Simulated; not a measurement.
The calculation used DFT PBE, scalar-relativistic, plane waves, PAW. Settings: cutoff 420 eV, Γ-centred meshes spaced at most about 0.3 Å⁻¹, and about 0.25 Å⁻¹ or finer for metals (2π included), Gaussian smearing. No spin polarisation.

Each guess is relaxed in cell and atoms at zero pressure, on a coarse mesh first where it starts far from rest and then on a converged one. The steps can't lower the symmetry of the start, but it can rise. Energies are static (0 K, no zero-point motion).

Two unrelaxed guesses for Hf3Ta2F:

Guess 1.

```
CELL_PARAMETERS angstrom
3.47092 0.00000 0.00000
-1.73546 3.00591 0.00000
0.00000 0.00000 8.90541
ATOMIC_POSITIONS crystal
Hf 0.33333 0.66667 0.20811
Hf 0.00000 0.00000 0.50000
Hf 0.66667 0.33333 0.79189
Ta 0.33333 0.66667 0.66182
Ta 0.66667 0.33333 0.33818
F 0.00000 0.00000 0.00000
```

Guess 2.

```
CELL_PARAMETERS angstrom
2.68678 1.55122 4.11092
-2.68678 1.55122 4.11092
0.00000 -3.10243 4.11092
ATOMIC_POSITIONS crystal
Hf 0.00000 0.50000 0.00000
Hf 0.50000 0.00000 0.00000
Hf 0.00000 0.00000 0.50000
Ta 0.62723 0.62723 0.62723
Ta 0.37277 0.37277 0.37277
F 0.00000 0.00000 0.00000
```

**Question.** Which guess leads to the lower structure, and by how much?

**Answer.** Guess 1 ends lower, by 146 meV/atom. Guess 1: P-3m1 at 15.5 Å³/atom → P-3m1 at 18.6 Å³/atom; Guess 2: R-3m at 17.1 Å³/atom → R-3m at 18.9 Å³/atom. Counting Hf or Ta atoms around F (for each partner element, those within 1.25 times its shortest distance or 1.15 times the sum of covalent radii, where it is the nearest in units of that sum or under 1.3), the end of guess 1 and the end of guess 2 both have F 6. End of guess 1. Conventional cell: a = 3.129 Å, c = 13.164 Å. Around Hf on a site of symmetry 3m lie 3 F at 2.51 Å, 3 Ta at 2.99 Å and 6 Hf at 3.13 Å; around Ta lie 6 Hf at 2.99–3.05 Å and 6 Ta at 3.13 Å; around F lie 6 Hf at 2.51 Å and 6 F at 3.13 Å; 1 more site not described. End of guess 2. Conventional cell: a = 6.215 Å, c = 10.174 Å. Hf has 2 F at 2.47 Å, 2 Ta at 2.82 Å, 4 Hf at 3.11 Å, 4 Ta at 3.34 Å and 4 Hf at 3.84 Å; around Ta lie 1 Ta at 2.43 Å, 3 Hf at 2.82 Å, 6 Hf at 3.34 Å, 3 F at 3.62 Å and 3 Ta at 3.71 Å; around F lie 6 Hf at 2.47 Å.

Ends held by symmetry can be saddle points. Spin–orbit coupling, which can matter for Hf and Ta, is left out. A magnetic state wasn't ruled out in cells without spin, among them P-3m1, R-3m.
